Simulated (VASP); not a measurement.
Input of a VASP 6.6.1 run:

File INCAR:

```
SYSTEM = Cl
  PREC = Accurate
  ENCUT = 400
  EDIFF = 1E-6
  ISMEAR = 0
  SIGMA = 0.01
  LREAL = .FALSE.
  LASPH = .TRUE.
  NELM = 80
  ALGO = Fast
  ISIF = 2
  LWAVE = .FALSE.
  LCHARG = .FALSE.
  GGA = MK
  LUSE_VDW = .TRUE.
  AGGAC = 0.0
  PARAM1 = 0.1234
  PARAM2 = 1.0
  ISYM = 0
```

File KPOINTS:

```
regular mesh
0
G
  1 1 1
  0 0 0
```

File POSCAR:

```
Cl                                      
1.0
   12.2435518912      0.0000000000      0.0000000000
    0.0000000000     12.7435518912      0.0000000000
    0.0000000000      0.0000000000     13.2435518912
  Cl            
     2
Selective dynamics
Direct
     0.5070694910999975    0.4647347348999986    0.5658264453999990   F   F   F
     0.4930923196144288    0.5422085986833837    0.4356922929697721   T   T   T
```

Potentials or basis: VASP PAW PBE potentials, release 64 (Cl).

Launch:

```bash
$ cat potpaw_PBE.64/Cl/POTCAR > POTCAR
$ mpirun -np 4 vasp_gam > vasp.out
```

Q: Estimate the largest force.

A: 0.101 eV/Å.

Q: Predict the gap between the frontier levels.

A: 3.04 eV.

Forces in eV/Å, atoms in the order of the input:
```
Cl   0.009 -0.050  0.088
Cl  -0.009  0.050 -0.088
```

Caveat: the PAW data sets were made with another functional, which shifts forces and pressure a little.

Time and hardware: the optB86b-vdW single point behind this (2 atoms in its input) took 3.9 min of wall time on 4 MPI ranks of Intel Xeon Platinum 8488C (Sapphire Rapids). The host was shared with other jobs.
